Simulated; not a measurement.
**Two states of NiF₂**

```yaml
crystal:
  lattice:
    - [4.66330, 0.00000, 0.00000]
    - [0.00000, 4.66330, 0.00000]
    - [0.00000, 0.00000, 3.06543]
  atoms:
    - { symbol: Ni, position: [0.00000, 0.00000, 0.00000] }
    - { symbol: Ni, position: [0.50000, 0.50000, 0.50000] }
    - { symbol: F, position: [0.30400, 0.30400, 0.00000] }
    - { symbol: F, position: [0.69600, 0.69600, 0.00000] }
    - { symbol: F, position: [0.80400, 0.19600, 0.50000] }
    - { symbol: F, position: [0.19600, 0.80400, 0.50000] }
```

Level: PBE; 420 eV; 5×5×8 Γ-centred mesh; gaussian occupations (width 0.0219 eV); the program, fixed geometry.

State A: Ni1 up, Ni2 up (collinear spin). State B: Ni1 up, Ni2 down (collinear spin).

Task: Compare the two self-consistent states.

Result: State B is lower by 21.6 meV an atom at zero smearing.

| state | free energy (meV/atom) | largest moment in a small sphere (μB) | net moment (μB/cell) | gap on mesh (eV) | pressure (GPa) | largest force (eV/Å) |
| --- | --- | --- | --- | --- | --- | --- |
| A | 21.6 | 1.67 | 4.00 | 0.78 | 5.0 | 0.07 |
| B | 0.0 | 1.60 | 0.00 | 1.41 | 4.2 | 0.11 |

Origin: a known structure type with other elements, at an estimated volume, so it need not be a known compound. Caveats: gaps of Fe, Co and Ni magnets come out low on these datasets; an odd or shifted mesh can miss the band edges, so this level's true gap may be smaller.

Of two timed runs behind this (inputs of 6 atoms), the shorter needed 60 s of wall time and the longer 81 s, on one thread (processor not recorded). The program was a development build.
